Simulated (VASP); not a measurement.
# TePt (F-43m) in VASP: further runs, part 2 of 2

VASP 6.6.1. The steps go on from the part before.

## Step 3: Relaxation of cell and atoms, TPSS

INCAR

```
SYSTEM = TePt
PREC = Accurate
ENCUT = 600
EDIFF = 1E-7
ISMEAR = 0
SIGMA = 0.05
LREAL = .FALSE.
LASPH = .TRUE.
NELM = 100
ALGO = Normal
ISIF = 3
LWAVE = .FALSE.
LCHARG = .FALSE.
METAGGA = TPSS
LMIXTAU = .TRUE.
IBRION = 2
NSW = 40
EDIFFG = -0.01
```

KPOINTS

```
regular mesh
0
G
  7 7 7
  0 0 0
```

POSCAR

```
TePt
1.0
    0.0000000000      3.2450425500      3.2450425500
    3.2450425500      0.0000000000      3.2450425500
    3.2450425500      3.2450425500      0.0000000000
Pt Te
1 1
Direct
    0.0000000000      0.0000000000      0.0000000000
    0.2500000000      0.2500000000      0.2500000000
```

Potentials or basis: VASP PAW PBE potentials, release 64 (Pt, Te).

Command:

```bash
$ cat potpaw_PBE.64/Pt/POTCAR potpaw_PBE.64/Te/POTCAR > POTCAR
$ mpirun -np 1 vasp_std > vasp.out
```

The run converged. Its results:

| Item | Value |
| --- | --- |
| Free energy | -17.6239 eV |
| Relaxed volume | 27.08 Å³/atom |
| Relaxed cell | a = 4.247 Å, b = 4.247 Å, c = 4.247 Å, α = 60.00°, β = 60.00°, γ = 60.00° |
| Space group after relaxing (to 0.05 Å) | F-43m (No. 216) |
| Energy gained by relaxing | 317.5 meV/atom |
| Ionic steps | 6 |
| Pressure after relaxing | 0.0 GPa |
| Band gap on the k mesh | none (metal or under the smearing width) |

Step by step:
| step | energy change (eV) | largest force (eV/Å) | pressure (GPa) | volume (Å³) |
| --- | --- | --- | --- | --- |
| 1 | 0.0000 | 0.0000 | -11.20 | 68.34 |
| 2 | -0.3248 | 0.0000 | 16.74 | 47.33 |
| 3 | -0.6348 | 0.0000 | -0.32 | 54.36 |
| 4 | -0.6350 | 0.0000 | 0.10 | 54.10 |
| 5 | -0.6350 | 0.0000 | -0.09 | 54.22 |
| 6 | -0.6350 | 0.0000 | 0.01 | 54.16 |

Final structure:
```cif
data_structure
_symmetry_space_group_name_H-M 'P 1'
_symmetry_Int_Tables_number 1
_cell_length_a 4.2467
_cell_length_b 4.2467
_cell_length_c 4.2467
_cell_angle_alpha 60.000
_cell_angle_beta 60.000
_cell_angle_gamma 60.000
_cell_volume 54.16
loop_
_atom_site_label
_atom_site_type_symbol
_atom_site_fract_x
_atom_site_fract_y
_atom_site_fract_z
_atom_site_occupancy
Pt1 Pt 0.00000 0.00000 0.00000 1
Te1 Te 0.25000 0.25000 0.25000 1
```

Levels at points of the mesh, in eV from the Fermi level:
| k point | band 4 | band 5 | band 6 | band 7 | band 8 | band 9 | band 10 | band 11 | band 12 |
| --- | --- | --- | --- | --- | --- | --- | --- | --- | --- |
| (0.00, 0.00, 0.00) | -4.95 | -2.89 | -2.89 | 1.89 | 2.66 | 2.66 | 2.66 | 5.76 | 5.76 |

Caveat: the volume moved by over 15 % at a fixed basis, so the end points are rough; the PAW data sets were made with another functional, which shifts forces and pressure a little.

## Step 4: Relaxation of cell and atoms, r2SCAN+D4

INCAR

```
SYSTEM = TePt
PREC = Accurate
ENCUT = 600
EDIFF = 1E-6
ISMEAR = 0
SIGMA = 0.05
LREAL = .False.
LASPH = .True.
NELM = 60
ALGO = Normal
ISIF = 3
LWAVE = .False.
LCHARG = .False.
METAGGA = R2SCAN
LMIXTAU = .True.
IVDW = 13
VDW_S6 = 1.0
VDW_S8 = 0.6018749
VDW_A1 = 0.51559235
VDW_A2 = 5.77342911
IBRION = 2
NSW = 40
EDIFFG = -0.005
```

KPOINTS

```
Automatic mesh
0
Gamma
  7 7 7
  0 0 0
```

POSCAR is that of step 3.

Command:

```bash
$ cat potpaw_PBE.64/Pt/POTCAR potpaw_PBE.64/Te/POTCAR > POTCAR
$ mpirun -np 1 vasp_std > vasp.out
```

The run converged. Its results:

```yaml
Free_energy: -77.5475 eV
Relaxed_volume: 26.41 Å³/atom
Relaxed_cell: a = 4.211 Å, b = 4.211 Å, c = 4.211 Å, α = 60.00°, β = 60.00°, γ = 60.00°
Space_group_after_relaxing_to_0.05_Å: F-43m (No. 216)
Energy_gained_by_relaxing: 415.5 meV/atom
Ionic_steps: 7
Pressure_after_relaxing: 0.0 GPa
Band_gap_on_the_k_mesh: none (metal or under the smearing width)
Dispersion_energy_per_atom: -0.183 eV
```

Step by step:
```tsv
step	energy change (eV)	largest force (eV/Å)	pressure (GPa)	volume (Å³)
1	0.0000	0.0000	-13.14	68.34
2	-0.2135	0.0000	27.65	44.21
3	-0.8301	0.0000	-0.70	53.21
4	-0.8309	0.0000	-0.19	52.93
5	-0.8308	0.0000	0.33	52.65
6	-0.8307	0.0000	-0.38	53.03
7	-0.8310	0.0000	0.01	52.82
```

Final structure:
```
Pt Te
1.0
     0.00000    2.97797    2.97797
     2.97797    0.00000    2.97797
     2.97797    2.97797    0.00000
Pt Te
1 1
Cartesian
  0.0000 0.0000 0.0000
  1.4890 1.4890 1.4890
```

Levels at points of the mesh, in eV from the Fermi level:
```tsv
k point	band 6	band 7	band 8	band 9	band 10	band 11
(0.00, 0.00, 0.00)	-3.14	2.32	2.85	2.85	2.85	5.93
```

Caveat: the volume moved by over 15 % at a fixed basis, so the end points are rough; the PAW data sets were made with another functional, which shifts forces and pressure a little; pairwise dispersion overbinds metals, which lowers pressure and volume. The run has no spin-orbit coupling, so splittings on Pt, Te are missing.

## Step 5: Relaxation of the atoms, r2SCAN (atoms moved at random, drawn with an rms of 0.05 Å)

run.py

```python
from ase.calculators.vasp import Vasp
from ase.io import read
from ase.optimize import LBFGS

atoms = read('POSCAR')
calc = Vasp(
    directory='calc',
    xc='r2scan',
    pp='PBE',
    setups='recommended',
    prec='Accurate',
    encut=520,
    ediff=1e-06,
    ismear=0,
    sigma=0.05,
    lreal=False,
    lasph=True,
    nelm=100,
    algo='Normal',
    isif=2,
    lwave=False,
    lcharg=False,
    lmixtau=True,
    kpts=[5, 5, 5],
    gamma=True,
)
atoms.calc = calc
opt = LBFGS(atoms, trajectory='relax.traj')
converged = opt.run(fmax=0.02, steps=40)
print('converged:', converged)

print('energy (eV):', atoms.get_potential_energy())
print('free energy (eV):', atoms.get_potential_energy(force_consistent=True))
print('forces (eV/A):')
print(atoms.get_forces())
print('stress (eV/A^3, Voigt):', atoms.get_stress())
print('Fermi level (eV):', calc.get_fermi_level())
print('cell (A, degrees):', atoms.cell.cellpar())
print('volume (A^3):', atoms.get_volume())
print('scaled positions:')
print(atoms.get_scaled_positions())
```

POSCAR

```
TePt
1.0
    0.0000000000      3.2450425500      3.2450425500
    3.2450425500      0.0000000000      3.2450425500
    3.2450425500      3.2450425500      0.0000000000
Pt Te
1 1
Direct
    0.0022910000     -0.0002910000      0.0013570000
    0.2432030000      0.2425970000      0.2648540000
```

Potentials or basis: VASP PAW PBE potentials, release 64 (Pt, Te).

Command:

```bash
$ python run.py
```

Standard output:

```text
Step     Time          Energy          fmax
LBFGS:    0 --:--:--      -76.379524        0.110575
LBFGS:    1 --:--:--      -76.379863        0.104211
LBFGS:    2 --:--:--      -76.382653        0.009387
converged: True
energy (eV): -76.38023838
free energy (eV): -76.38265252
forces (eV/A):
[[-0.00062963 -0.0043129  -0.00831378]
 [ 0.00062963  0.0043129   0.00831378]]
stress (eV/A^3, Voigt): [ 7.54249939e-02  7.54256440e-02  7.54276719e-02 -7.29835266e-06
 -4.45206409e-05 -8.60190370e-05]
Fermi level (eV): 3.50952763
cell (A, degrees): [ 4.58918318  4.58918318  4.58918318 60.         60.         60.        ]
volume (A^3): 68.34255060063317
scaled positions:
[[0.99827193 0.99634896 0.00795357]
 [0.24722207 0.24595704 0.25825743]]
```

OUTCAR:

```text
ENCUT = 520.000000
   EDIFF = 1.00e-06
   METAGGA = R2SCAN
   PREC = Accurate
   ISIF = 2
[... 584 lines left out ...]
      3.25900      3.26524      6.47263        -0.000630     -0.004313     -0.008314
      1.63620      1.64030      1.60039         0.000630      0.004313      0.008314
 -----------------------------------------------------------------------------------
    total drift:                                0.000030     -0.000002     -0.000011

  FREE ENERGIE OF THE ION-ELECTRON SYSTEM (eV)
  ---------------------------------------------------
  free  energy   TOTEN  =       -76.3826525183 eV

  energy  without entropy=      -76.3778242505  energy(sigma->0) =      -76.38023838
```

INCAR:

```text
ENCUT = 520.000000
SIGMA = 0.050000
EDIFF = 1.00e-06
ALGO = Normal
METAGGA = R2SCAN
PREC = Accurate
ISIF = 2
ISMEAR = 0
NELM = 100
LASPH = .TRUE.
LCHARG = .FALSE.
LWAVE = .FALSE.
LMIXTAU = .TRUE.
LREAL = .FALSE.
```

What came out:

| Property | Result |
| --- | --- |
| Free energy | -76.3827 eV |
| Energy gained by relaxing | 1.6 meV/atom |
| Ionic steps | 3 |
| Pressure after relaxing | -12.1 GPa |
| Largest force after relaxing | 0.009 eV/Å |
| Band gap on the k mesh | none (metal or under the smearing width) |

Forces on the atoms (eV/Å):
```
Pt  -0.001 -0.004 -0.008
Te   0.001  0.004  0.008
```

Step by step:
```tsv
step	energy change (eV)	largest force (eV/Å)	pressure (GPa)
1	0.0000	0.1106	-12.05
2	-0.0003	0.1042	-12.05
3	-0.0032	0.0094	-12.08
```

Final structure:
```
Pt Te
1.0
     0.00000    3.24504    3.24504
     3.24504    0.00000    3.24504
     3.24504    3.24504    0.00000
Pt Te
1 1
Direct
  0.99827 0.99635 0.00795
  0.24722 0.24596 0.25826
```

Levels at points of the mesh, in eV from the Fermi level:
```
           k point  band 6  band 7  band 8  band 9  band 10  band 11
(0.00, 0.00, 0.00)   -2.18    1.16    1.80    1.80     1.81     5.78
```

Caveat: the PAW data sets were made with another functional, which shifts forces and pressure a little.

## Step 6: The runs side by side

```csv
task,level,cell,k mesh,cutoff (eV),optimiser,gap on the mesh (eV),pressure (GPa),relaxed volume (Å³/atom)
relaxation of cell and atoms,r2SCAN,relaxed,7 × 7 × 7,600,-,none,0.0,26.68
relaxation of cell and atoms,TPSS,relaxed,7 × 7 × 7,600,-,none,0.0,27.08
relaxation of cell and atoms,r2SCAN+D4,relaxed,7 × 7 × 7,600,-,none,0.0,26.41
relaxation of the atoms,r2SCAN,"atoms relaxed from: atoms moved at random, drawn with an rms of 0.05 Å",5 × 5 × 5,520,LBFGS,none,-12.1,-
```

Alike in all rows: potentials or basis VASP PAW PBE potentials, release 64 (Pt, Te); no spin polarisation; smearing gaussian 0.05 eV.

Caveats: the PAW data sets were made with another functional, which shifts forces and pressure a little; the volume moved by over 15 % at a fixed basis, so the end points are rough (some runs); pairwise dispersion overbinds metals, which lowers pressure and volume (some runs).

Absolute energies hang on the potentials; compare differences alone.
